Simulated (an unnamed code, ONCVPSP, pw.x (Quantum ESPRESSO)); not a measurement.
Equation-of-state test of one ONCV potential (Ti (Z = 22))

```
Element                 : Ti (Z = 22)
Generator               : ONCVPSP 4.0.1.1 (patched build)
Type                    : optimised norm-conserving Vanderbilt (ONCV)
Functional              : PBE
Relativity              : scalar-relativistic
Frozen core             : [Ne]
Valence charge          : 12
Reference configuration : 3s2 3p6 3d2 4s2
Partial waves           : 3s+4s: rc 1.65 bohr, ncon 4, nbas 8, qcut 6.9 1/bohr, 2 projectors; 3p: rc 1.45 bohr, ncon 3, nbas 7, qcut 11.8 1/bohr, 2 projectors, debl 3.9 Ha; 3d: rc 2.50 bohr, ncon 5, nbas 9, qcut 6.9 1/bohr, 1 projector
Local potential         : polynomial inside 1.30 bohr (lpopt 5, dvloc0 4 Ha)
Core correction         : Teter function, fcfact 2.5, rcfact 1.75
```

Atomic tests: cutoffs needed: 28 Ha and 42 Ha (the cutoffs (Ha) at which the residual kinetic energy of the hardest occupied pseudo-wave falls to 1 and 0.1 mHa per electron); ghost test: no bound ghost flagged; no localised positive-energy state flagged; largest excitation error: +150 meV (all-electron minus pseudo) for 3s2 3p6 3d1 4s0, out of 4 test configurations.

Crystal test: fcc Ti in pw.x 7.5, no spin, 14³ k-points, Fermi–Dirac smearing 0.01 Ry, cutoffs 100/400 Ry. The reference is all-electron LAPW (unnamed code) with the same functional, mesh and smearing; V0 and B0 come from Birch–Murnaghan fits to the pressures at five volumes. Errors are pseudo minus all-electron; Δ is the rms difference of the E(V) curves that follow from these fits, minima aligned, over ±6 % about the mean V0. Mesh and smearing are coarse, so the numbers serve the comparison and aren't converged zero-temperature values; the lattice is a test structure that the element need not adopt.

All-electron: a0 = 4.119 Å (V0 = 17.47 Å³/atom), B0 = 106.1 GPa.

**Question.** How far does the potential miss the all-electron equation of state?

**Answer.** mean pressure error (GPa): +1.47; a0 (Å): 4.137; a0 error (%): +0.45; B0 error (%): -0.2; Δ (meV/atom): 5.5.

```json
{"V (Å³/atom)": "16.608", "P all-electron (GPa)": "5.83", "P pseudo (GPa)": "7.53"}
{"V (Å³/atom)": "17.045", "P all-electron (GPa)": "2.70", "P pseudo (GPa)": "4.28"}
{"V (Å³/atom)": "17.482", "P all-electron (GPa)": "-0.10", "P pseudo (GPa)": "1.37"}
{"V (Å³/atom)": "17.919", "P all-electron (GPa)": "-2.60", "P pseudo (GPa)": "-1.24"}
{"V (Å³/atom)": "18.356", "P all-electron (GPa)": "-4.83", "P pseudo (GPa)": "-3.60"}
```

**Question.** At the middle volume, how do free energy and pressure move when the wave cutoff is lowered (ecutrho kept at four times it)?

**Answer.**

| cutoff (Ry) | shift of F (meV/atom) | shift of P (GPa) |
| --- | --- | --- |
| 45 | +191.4 | -0.01 |
| 60 | +131.8 | -2.42 |
| 80 | +24.3 | -1.15 |

The run at the middle volume (104 k-points, 8 iterations) took about 60 s on one core of a shared host (Neoverse-N1, 64 threads, 124 GiB, load 58).
